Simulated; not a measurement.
# LaSe, settings compared

The command:

```bash
dft run input.yaml --threads 1 --pin off --max-ram 2560MiB --backend cpu --events-out ev --progress --plain --runs-dir out
```

Input:

```yaml
crystal:
  lattice:
    - [0.0, 3.025781, 3.025781]
    - [3.025781, 0.0, 3.025781]
    - [3.025781, 3.025781, 0.0]
  atoms:
    - { symbol: La, position: [0.0, 0.0, 0.0] }
    - { symbol: Se, position: [0.5, 0.5, 0.5] }
  symmetry: { tolerance: 0.0003 }
kpoints:
  mp_grid: { grid: [5, 5, 5], shift: [0, 0, 0] }
magnetization:
  spin_polarized: false
scf:
  occupations: { method: fermi_dirac, width: 0.1159 }
hamiltonian:
  pseudopotentials: { kind: paw }
  xc: pbe
basis:
  ecutwfc: 420
output:
  forces: true
  stress: true
  eigenvalues: true
relax:
  max_steps: 40
  cell: {}
```

Origin of the cell: a known structure type with other elements, at an estimated volume, so it need not be a known compound.

Output of this run (shortened):

```
SCF iter   1: F=—  HF=-11723.191260 eV  Δρ=1.16e-3  dr2=7.26e-4
SCF iter   2: F=—  HF=-11723.190664 eV  Δρ=5.66e-4  dr2=1.53e-4
SCF iter   3: F=—  HF=-11723.190699 eV  Δρ=1.68e-4  dr2=1.76e-5
SCF iter   4: F=—  HF=-11723.190703 eV  Δρ=8.35e-5  dr2=5.45e-6
SCF iter   5: F=—  HF=-11723.190705 eV  Δρ=3.11e-5  dr2=5.62e-7
SCF iter   6: F=-11723.190705 eV  HF=-11723.190705 eV  Δρ=8.62e-6  dr2=4.87e-8
relax step   1: F+E_penalty+E_count = -11723.190705 eV  Δ(F+E_penalty+E_count) = +0.000e0 eV  max|allowed force component| = 0.0 eV/Å  Δτ_max = 0.0000 Å  P = +2.011 GPa  Ω = 55.404 Å³  (6 SCF […]
relax step   2: F+E_penalty+E_count = -11723.190747 eV  Δ(F+E_penalty+E_count) = -4.234e-5 eV  max|allowed force component| = 0.0 eV/Å  Δτ_max = 0.0000 Å  P = -1.797 GPa  Ω = 58.582 Å³  energ […]
relax step   3: F+E_penalty+E_count = -11723.200128 eV  Δ(F+E_penalty+E_count) = -9.381e-3 eV  max|allowed force component| = 0.0 eV/Å  Δτ_max = 0.0000 Å  P = -0.095 GPa  Ω = 57.038 Å³  energ […]
relax step   4: F+E_penalty+E_count = -11723.200155 eV  Δ(F+E_penalty+E_count) = -2.632e-5 eV  max|allowed force component| = 0.0 eV/Å  Δτ_max = 0.0000 Å  P = -0.002 GPa  Ω = 56.960 Å³  energ […]
relax step   5: F+E_penalty+E_count = -11723.200212 eV  Δ(F+E_penalty+E_count) = -5.771e-5 eV  max|allowed force component| = 0.0 eV/Å  Δτ_max = 0.0000 Å  P = -0.003 GPa  Ω = 56.960 Å³  stress off target by 3.25e-3 GPa […]
SCF 5 converged in 6 iterations: F = -11723.200212 eV  dr2 = 1.21e-11
basis re-selected at this cell: Δ(F+E_penalty+E_count) = -5.771e-5 eV, ΔP = -0.001 GPa vs the last step (what re-selecting the basis moved, of the pressure what is left beyond the Pulay corre […]
SCF converged after 6 iterations
Free energy (F): -11723.200212 eV
Harris-Foulkes:  -11723.200212 eV  (|F-HF|=3.64e-12)
Internal energy: -11723.147734 eV  (E = F + TS)
E sigma→0 (E₀):  -11723.173973 eV
Entropy (-TS):   -0.052478 eV (-26.239 meV/atom)
Fermi energy:    11.855108 eV
--- Per-component energies (eV) ---
  E_band       = -385.417683
  E_kinetic    = 311.700027
  E_local      = -2840.171430  (includes V_loc(G=0)·N_el)
  E_nonlocal   = -499.291322
  E_hartree    = 1367.352935
  E_xc         = -244.409320
  E_vxc        = -246.998436  (∫ρ·V_xc dr)
  E_paw        = -7328.587660  (= ΣΔE_a)
  E_vpaw       = 154.638330  (= ΣTr[D̂ρ^β])
  E_aug_tail   = -0.000593  (compensation charges beyond the density's cutoff)
  E_ewald      = -2489.740372
  E_smearing   = -0.052478  (= −TS)
  Σ components = -11723.200212   (vs F -11723.200212, Δ=0.00e0)
--- Forces (eV/Å), atoms counted from 1 ---
  atom   1  La     0.000000    -0.000000    -0.000000
  atom   2  Se    -0.000000     0.000000    -0.000000
  max |Σ_I F_I| component: 0.0 eV/Å
--- Stress (GPa, compression-positive) ---
       -0.003253       0.000000      -0.000000
        0.000000      -0.003253       0.000000
       -0.000000      -0.000000      -0.003253
  P = ⅓ Tr σ = -0.0033 GPa (-0.033 kbar)
--- Relaxed structure (4 steps of the walk, 4 accepted, 1 SCFs on fresh bases) ---
  F+E_penalty+E_count = -11723.200212 eV   max|allowed force component| = 0.0 eV/Å   (the final SCF, on the basis selected at the relaxed cell)
  cell:  # Å, volume = 56.9605 Å³
    - [0.0, 3.053851, 3.053851]
    - [3.053851, 0.0, 3.053851]
    - [3.053851, 3.053851, 0.0]
  atoms:
    - { symbol: La, position: [0.0, 0.0, 0.0] }
    - { symbol: Se, position: [0.5, 0.5, 0.5] }
```

The same input was run again with these changes:

1. `scf.algorithm` default → density_mixing
2. `hamiltonian.hubbard` default → { sites: [{ species: La, l: f, u_eff: 8.0 }], double_counting: fll }
3. `hamiltonian.xc` pbe → pbesol; `kpoints.mp_grid.grid` [5, 5, 5] → [8, 8, 8]
4. `scf.convergence.dr2_threshold` default → 1.0e-06

| run | end | SCF iterations | volume (Å³/atom) | max force component (eV/Å) | moment (μB) | ΔE(σ→0) (meV/atom) |
| --- | --- | --- | --- | --- | --- | --- |
| base | converged | 29 | 28.48 | 0.000 | – | 0 |
| 1 | converged | 29 | 28.48 | 0.000 | – | 0.00 |
| 2 | converged | 30 | 29.13 | 0.000 | – | – |
| 3 | converged | 24 | 27.32 | 0.000 | – | – |
| 4 | converged | 24 | 28.48 | 0.000 | – | 0.00 |

Energies are compared only where functional, datasets, charge and starting cell are the same.

Caveats of the base run: no moments, though an odd count or open d shells may carry them; no spin-orbit coupling, though heavy elements are present; the k mesh is coarse if the cell is a metal; the relaxation held the start's symmetry, so the end may be a saddle point.

Run 4: the SCF threshold is loose for forces.

The base run ran for 2.3 s on 1 thread of AMD EPYC 9R45 96-Core Processor (Zen 5), on a shared host, peak memory 0.36 GiB, from the program's own first density.
